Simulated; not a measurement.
**Relaxing ZrSiRu**

All numbers below come from DFT PBE, scalar-relativistic, plane waves, PAW. Cutoff 420 eV, Γ-centred k mesh, Gaussian smearing, no spin polarisation in the final step.

The start puts ZrSiRu on the sites of a reported KZnP cell (P6_3/mmc, No. 194), with Zr in place of K, Si in place of Zn, Ru in place of P, at a guessed volume.

```yaml
crystal:
  lattice:
    - [3.56316, 0.00000, 0.00000]
    - [-1.78158, 3.08579, 0.00000]
    - [0.00000, 0.00000, 8.83385]
  atoms:
    - { symbol: Zr, position: [0.00000, 0.00000, 0.00000] }
    - { symbol: Zr, position: [0.00000, 0.00000, 0.50000] }
    - { symbol: Si, position: [0.33333, 0.66667, 0.75000] }
    - { symbol: Si, position: [0.66667, 0.33333, 0.25000] }
    - { symbol: Ru, position: [0.33333, 0.66667, 0.25000] }
    - { symbol: Ru, position: [0.66667, 0.33333, 0.75000] }
```

Cell and atoms relax at zero pressure; the relaxation can't lower the symmetry of the start. After a coarse first stage the cell is made exact in the group found at 0.06 Å.

The zero of energy is the elements' standard structures at the same level; no fitted shifts are applied.

Which crystal results?

It keeps P6_3/mmc (No. 194), but not the shape of the type it started on. Conventional cell: a = 4.293 Å, c = 6.129 Å. Zr is coordinated by 6 Si at 2.91 Å, 6 Ru at 2.91 Å and 2 Zr at 3.06 Å; around Si lie 3 Ru at 2.48 Å, 6 Zr at 2.91 Å and 2 Ru at 3.06 Å; Ru has 3 Si at 2.48 Å, 6 Zr at 2.91 Å and 2 Si at 3.06 Å.

Space group P6_3/mmc (No. 194). a = 4.293 Å, b = 4.293 Å, c = 6.129 Å, α = 90.00°, β = 90.00°, γ = 120.00°
```tsv
atom	site	symmetry	x	y	z
Zr	2a	-3m.	0.0000	0.0000	0.0000
Si	2d	-6m2	0.3333	0.6667	0.7500
Ru	2c	-6m2	0.3333	0.6667	0.2500
```

What are its volume, energy, density and gap?

The volume per atom is 16.31 Å³. The density is 7.48 g/cm³, the energy over the elements is -0.67 eV/atom and the gap on the 12×12×6 mesh is 0 eV (a metal).

The final run used a 12×12×6 mesh on its 6-atom cell and 0.10 eV smearing. For metals, differences of a few meV/atom aren't resolved. Symmetry constrained the relaxation, so the result can be a saddle point.

Cost: 4 runs of about 2.6 core-minutes in all, on Arm Neoverse V2 (shared hosts).